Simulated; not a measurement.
All numbers below come from DFT PBE, scalar-relativistic, plane waves, PAW. Settings: cutoff 420 eV, Γ-centred meshes spaced at most about 0.3 Å⁻¹, and about 0.25 Å⁻¹ or finer for metals (2π included), Gaussian smearing. No spin polarisation.

All energies are static (0 K, no zero-point motion).

Compare these two cells of Ba2In2SbH3, each relaxed at this level.

1.

```cif
data_structure
_symmetry_space_group_name_H-M 'R-3m:H'
_symmetry_Int_Tables_number 166
_cell_length_a 5.1620
_cell_length_b 5.1620
_cell_length_c 33.4145
_cell_angle_alpha 90.000
_cell_angle_beta 90.000
_cell_angle_gamma 120.000
_cell_volume 771.07
loop_
_atom_site_label
_atom_site_type_symbol
_atom_site_symmetry_multiplicity
_atom_site_Wyckoff_symbol
_atom_site_fract_x
_atom_site_fract_y
_atom_site_fract_z
_atom_site_occupancy
Ba1 Ba 6 c 0.00000 0.00000 0.88632 1
In1 In 6 c 0.00000 0.00000 0.70351 1
Sb1 Sb 3 b 0.66667 0.33333 0.83333 1
H1 H 9 e 0.50000 0.00000 0.00000 1
```

2.

```cif
data_structure
_symmetry_space_group_name_H-M 'R-3m:H'
_symmetry_Int_Tables_number 166
_cell_length_a 4.5491
_cell_length_b 4.5491
_cell_length_c 34.3481
_cell_angle_alpha 90.000
_cell_angle_beta 90.000
_cell_angle_gamma 120.000
_cell_volume 615.57
loop_
_atom_site_label
_atom_site_type_symbol
_atom_site_symmetry_multiplicity
_atom_site_Wyckoff_symbol
_atom_site_fract_x
_atom_site_fract_y
_atom_site_fract_z
_atom_site_occupancy
Ba1 Ba 6 c 0.66667 0.33333 0.20941 1
In1 In 6 c 0.33333 0.66667 0.28871 1
Sb1 Sb 3 a 0.00000 0.00000 0.00000 1
H1 H 6 c 0.66667 0.33333 0.13143 1
H2 H 3 b 0.33333 0.66667 0.16667 1
```

Problem. Which is lower in energy, and by how much?

Solution. Cell 2 is lower, by 133 meV/atom. Cell 1 has space group R-3m (No. 166), 32.1 Å³/atom and a gap of 1.00 eV on its mesh; cell 2 has space group R-3m (No. 166), 25.6 Å³/atom and no gap. Counting H or Sb atoms around Ba and In (for each partner element, those within 1.25 times its shortest distance or 1.15 times the sum of covalent radii, where it is the nearest in units of that sum or under 1.3), cell 1 has Ba 3, In 3 and cell 2 has Ba 8, In 3. The denser one is the lower, and pressure would at first widen the difference. Both come from invented guesses.

These runs have no spin–orbit coupling, which can matter for Sb. Kohn–Sham gaps at this level usually fall short of measured ones. The missing spin–orbit coupling can work the other way here. With hydrogen, zero-point motion can shift such differences by 10 meV/atom or more. Cells relaxed within their symmetry can be saddle points.
